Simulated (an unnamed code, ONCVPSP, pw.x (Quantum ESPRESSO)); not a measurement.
**What a changed setting does to a pw.x run (bcc Ir)**

Potential: optimised norm-conserving Vanderbilt (ONCV), ONCVPSP 4.0.1.1 (patched build), PBE; core [Kr] 4d10 4f14, reference 5s2 5p6 5d6; waves: 5s: rc 1.50 bohr, ncon 4, nbas 8, qcut 8.6 1/bohr, 2 projectors, debl 1.2 Ha; 5p: rc 1.50 bohr, ncon 3, nbas 7, qcut 9.4 1/bohr, 2 projectors, debl 1.3 Ha; 5d: rc 2.20 bohr, ncon 5, nbas 9, qcut 7.1 1/bohr, 1 projector; local part: polynomial inside 1.45 bohr (lpopt 4, dvloc0 3 Ha); core correction: none. In the s channel the program set the typed energies aside and used -4.761, 0.050 Ha. In the p channel the program set the typed energies aside and used -3.162, 0.250 Ha.

The reference run (k-mesh 15³, cutoffs 85/340 Ry, Fermi–Dirac 0.01 Ry, mixing_beta 0.4, conv_thr 1e-9, no spin) gives -2.91 GPa at 15.159 Å³/atom, where all-electron LAPW gives -1.43 GPa. This run, with its own iteration cap, changes electron_maxstep to 6, a wrong or extreme entry chosen on purpose.

```
&control
  calculation='scf', prefix='x', pseudo_dir='./', outdir='./tmp', tstress=.true., disk_io='none'
/
&system
  ibrav=0, nat=1, ntyp=1, ecutwfc=85, ecutrho=340, nbnd=17,
  occupations='smearing', smearing='fd', degauss=0.01
/
&electrons
  conv_thr=1e-09, mixing_beta=0.4, electron_maxstep=6
/
ATOMIC_SPECIES
Ir 1.0 Ir.UPF
CELL_PARAMETERS angstrom
  -1.55908641 1.55908641 1.55908641
  1.55908641 -1.55908641 1.55908641
  1.55908641 1.55908641 -1.55908641
ATOMIC_POSITIONS crystal
Ir 0.0000 0.0000 0.0000
K_POINTS automatic
15 15 15 0 0 0
```

```bash
pw.x < Ir.scf.in > Ir.scf.out
```

Question: How does the run end?

Answer: It does not reach self-consistency within its iteration cap.

```
Message from routine setup:
     using ibrav=0 with symmetry is DISCOURAGED, use correct ibrav instead
     lattice parameter (alat)  =       5.1030  a.u.
     unit-cell volume          =     102.2980 (a.u.)^3
     number of electrons       =        17.00
     number of Kohn-Sham states=           17
     kinetic-energy cutoff     =      85.0000  Ry
     charge density cutoff     =     340.0000  Ry
     scf convergence threshold =      1.0E-09
     Exchange-correlation= PBE
     number of k points=   120  Fermi-Dirac smearing, width (Ry)=  0.0100
     iteration #  1     ecut=    85.00 Ry     beta= 0.40
     total energy              =    -209.97934766 Ry
     estimated scf accuracy    <       7.61426797 Ry
     iteration #  2     ecut=    85.00 Ry     beta= 0.40
     total energy              =    -210.51237995 Ry
     estimated scf accuracy    <       0.45134261 Ry
     iteration #  3     ecut=    85.00 Ry     beta= 0.40
     total energy              =    -210.63068224 Ry
     estimated scf accuracy    <       0.00837812 Ry
     iteration #  4     ecut=    85.00 Ry     beta= 0.40
     total energy              =    -210.63285057 Ry
     estimated scf accuracy    <       0.01746706 Ry
     iteration #  5     ecut=    85.00 Ry     beta= 0.40
     total energy              =    -210.63389837 Ry
     estimated scf accuracy    <       0.00141538 Ry
     iteration #  6     ecut=    85.00 Ry     beta= 0.40
     total energy              =    -210.63416239 Ry
     estimated scf accuracy    <       0.00001091 Ry
     convergence NOT achieved after   6 iterations: stopping
     Message from routine punch:
     Nothing written, as per user request (disk_io='none')
```

The run took about 39 s on one core of a shared host (Neoverse-N1, 64 threads, 124 GiB, load 52).

The version of Quantum ESPRESSO was 7.5.
